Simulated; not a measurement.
Theory: DFT PBE, scalar-relativistic, plane waves, PAW. Cutoff 420 eV, Γ-centred meshes of about 0.25 Å⁻¹ or finer for metals and 0.3 Å⁻¹ for insulators (2π included), Gaussian smearing. No spin polarisation.

All energies are static (0 K, no zero-point motion).

Two relaxed structures of ZnCd₃Se₃S:

A.

```cif
data_structure
_symmetry_space_group_name_H-M 'Pmm2'
_symmetry_Int_Tables_number 25
_cell_length_a 4.2199
_cell_length_b 4.2461
_cell_length_c 12.1037
_cell_angle_alpha 90.000
_cell_angle_beta 90.000
_cell_angle_gamma 90.000
_cell_volume 216.88
loop_
_atom_site_label
_atom_site_type_symbol
_atom_site_symmetry_multiplicity
_atom_site_Wyckoff_symbol
_atom_site_fract_x
_atom_site_fract_y
_atom_site_fract_z
_atom_site_occupancy
Zn1 Zn 1 a 0.00000 0.00000 0.99110 1
Cd1 Cd 1 a 0.00000 0.00000 0.50355 1
Cd2 Cd 1 d 0.50000 0.50000 0.23607 1
Cd3 Cd 1 d 0.50000 0.50000 0.77062 1
Se1 Se 1 b 0.00000 0.50000 0.63646 1
Se2 Se 1 c 0.50000 0.00000 0.36915 1
Se3 Se 1 b 0.00000 0.50000 0.10149 1
S1 S 1 c 0.50000 0.00000 0.89157 1
```

B.

```cif
data_structure
_symmetry_space_group_name_H-M 'P3m1'
_symmetry_Int_Tables_number 156
_cell_length_a 4.2378
_cell_length_b 4.2378
_cell_length_c 14.0232
_cell_angle_alpha 90.000
_cell_angle_beta 90.000
_cell_angle_gamma 120.000
_cell_volume 218.11
loop_
_atom_site_label
_atom_site_type_symbol
_atom_site_symmetry_multiplicity
_atom_site_Wyckoff_symbol
_atom_site_fract_x
_atom_site_fract_y
_atom_site_fract_z
_atom_site_occupancy
Zn1 Zn 1 a 0.00000 0.00000 0.99372 1
Cd1 Cd 1 c 0.66667 0.33333 0.50380 1
Cd2 Cd 1 b 0.33333 0.66667 0.76619 1
Cd3 Cd 1 b 0.33333 0.66667 0.24163 1
Se1 Se 1 c 0.66667 0.33333 0.69384 1
Se2 Se 1 a 0.00000 0.00000 0.17036 1
Se3 Se 1 b 0.33333 0.66667 0.43157 1
S1 S 1 b 0.33333 0.66667 0.94889 1
```

**Question.** Which form is favoured at zero pressure, and by what margin per atom?

**Answer.** A is lower, by 26 meV/atom. A has space group Pmm2 (No. 25), 27.1 Å³/atom and a gap of 0.64 eV on its mesh; B has space group P3m1 (No. 156), 27.3 Å³/atom and a gap of 0.51 eV. In A, Zn is surrounded by 2 S at 2.43 Å and 2 Se at 2.51 Å; Cd on its first site is surrounded by 4 Se at 2.66 Å; Se on its first site is surrounded by 4 Cd at 2.66 Å; S has 2 Zn at 2.43 Å and 2 Cd at 2.58 Å; 4 more sites not described. In B, Zn has 1 Se at 2.48 Å and 3 S at 2.53 Å; Cd on its first site is surrounded by 4 Se at 2.65–2.66 Å; Se on its first site has 4 Cd at 2.65–2.66 Å; S is surrounded by 3 Zn at 2.53 Å and 1 Cd at 2.56 Å; 4 more sites not described. Both come from trial cells of a structure search.

Kohn–Sham gaps at this level usually fall short of measured ones. With atoms moved at random, A and B came back.

Of two of the runs behind this (PBE cell relaxation; inputs of 8 atoms), the shorter took 4 min of wall time and the longer 7.3 min, on one thread of Intel Xeon Platinum 8259CL (Skylake/Cascade Lake). Launch command: `dft run input.yaml --threads 1 --pin off --max-ram 2560MiB --backend cpu --events-out ev --progress --plain --runs-dir out`. The hosts were shared, and the program was a development build.
